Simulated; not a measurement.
Cd4Sb2O: a first pass over candidate cells

These are results of DFT PBE, scalar-relativistic, plane waves, PAW, not measurements. Each cell gets a short relaxation within its symmetry: 420 eV, a coarse mesh through Γ, smearing of 0.15 eV, at most 16 steps to 0.08 eV/Å and 0.8 GPa. No spin polarisation. Energies are free energies per atom, good to about 0.1 eV/atom between metallic cells, end volumes are rough, and groups of ends are read at 0.1 Å.

The candidates are structure types from databases with the species swapped, cells proposed by chemical analogy and random cells on Wyckoff sites, with guessed sizes.

```tsv
#	made from	sites	V start (Å³/atom)
1	random sites (I4/mmm)	Cd 8i; Sb 4c; O 2b	24.3
2	proposed by analogy (I4/mmm)	Cd 4d, 4c; Sb 4e; O 2a	22.5
3	MnBi2Te4 cell (R-3m)	Cd 6c, 6c; Sb 6c; O 3a	24.9
4	random sites (R3m)	Cd 3a, 9b; Sb 3a, 3a; O 3a	26.1
5	random sites (P6mm)	Cd 2b, 2b; Sb 1a, 1a; O 1a	29.1
6	Y2CuO4 cell (I4/mmm)	Cd 4c, 4d; Sb 4e; O 2a	21.7
7	proposed by analogy (I4/mmm)	Cd 4c, 4e; Sb 4e; O 2a	22.5
8	proposed by analogy (Cmce)	Cd 8e, 8f; Sb 8f; O 4a	22.6
9	random sites (P4mm)	Cd 4f; Sb 2c; O 1b	27.8
10	random sites (I4/mmm)	Cd 8j; Sb 4c; O 2b	23.2
11	NaNb2Se4 cell (P3m1)	Cd 1c, 1c, 1c, 1c; Sb 1b, 1a; O 1a	23.2
12	YTi2Ga4 cell (I4/mmm)	Cd 8h; Sb 4d; O 2a	22.9
13	BaP4Pd2 cell (I4/mmm)	Cd 8j; Sb 4d; O 2a	22.5
14	random sites (P-3m1)	Cd 3f, 1b; Sb 2d; O 1a	23.9
15	BaNi2P4 cell (Immm)	Cd 4h, 4j; Sb 4f; O 2a	21.2
16	random sites (P4/mmm)	Cd 4o; Sb 1b, 1a; O 1d	28.4
17	BaAl2Te4 cell (I422)	Cd 8j; Sb 4c; O 2a	29.0
18	random sites (P4/mmm)	Cd 4m; Sb 2g; O 1d	28.8
19	proposed by analogy (I-4m2)	Cd 4f, 2d, 2c; Sb 4e; O 2a	22.5
20	random sites (P6/mmm)	Cd 4h; Sb 2d; O 1b	28.9
21	PrRe4Si2 cell (Cmmm)	Cd 4j, 4i; Sb 4j; O 2a	22.5
22	random sites (R-3m)	Cd 9e, 3a; Sb 6c; O 3b	27.0
23	K2ZnF4 cell (I4/mmm)	Cd 4c, 4e; Sb 4e; O 2a	19.1
24	random sites (P-6m2)	Cd 3j, 1d; Sb 1e, 1c; O 1a	24.4
```

Q: Rank the ends, and say which starts fall together.

A: The lowest end has space group R-3m (No. 166) and 22.2 Å³/atom; only candidate 3 reaches it. The lowest start before relaxing, candidate 8, ends close behind. 4 other ends lie within 0.1 eV/atom of it, so the top isn't resolved yet.

```
 #  E start (eV/atom)  E end (eV/atom)  end group  V end (Å³/atom)       finished  same end as
 3               0.26             0.00       R-3m             22.2            yes            -
11               1.12             0.05       P3m1             22.8            yes            -
 8               0.10             0.05       Cmce             23.5            yes            -
 2               0.22             0.08     I4/mmm             24.6            yes            -
 6               0.25             0.08     I4/mmm             24.5            yes            2
19               0.35             0.08      I-4m2             24.4            yes            2
 7               0.15             0.08     I4/mmm             23.6            yes            -
23               0.34             0.09     I4/mmm             23.3            yes            7
12               0.64             0.14     I4/mmm             26.0            yes            -
 4               3.79             0.18        R3m             28.4            yes            -
 5               0.84             0.29       P6mm             29.0            yes            -
22               1.45             0.36       R-3m             38.1            yes            -
24               7.69             0.40      P-6m2             47.1            yes            -
 9               1.09             0.41     P4/mmm             39.6            yes            -
14               0.72             0.41     P6/mmm             22.6            yes            -
16               3.94             0.43     P4/mmm             38.7            yes            -
20               1.18             0.48     P6/mmm             27.2            yes            -
17               1.57             0.49     I4/mmm             25.4            yes            -
21               0.81             0.50       Cmmm             22.7  stopped early            -
10              17.41             0.51     I4/mmm             39.6  stopped early            -
18               3.25             0.81     P4/mmm             48.0            yes            -
15               2.35             0.82       Immm             35.0            yes            -
 1               2.23             0.86     I4/mmm             37.6            yes            -
13               1.99             0.90     I4/mmm             36.8            yes            -
```

Energies count from the lowest end; groups are read at 0.1 Å. Cells stopped early, at the step cap or the time limit, are upper bounds. Ends are matched loosely, so a merged end can be a slightly distorted copy, and ends listed apart can be strained forms of one structure.

Spin–orbit coupling, which can matter for Sb, is left out. The runs shown took about 33 CPU minutes on Arm Neoverse V2, a shared host. Some types were kept out of the candidates beforehand, so the set may lack a known form.
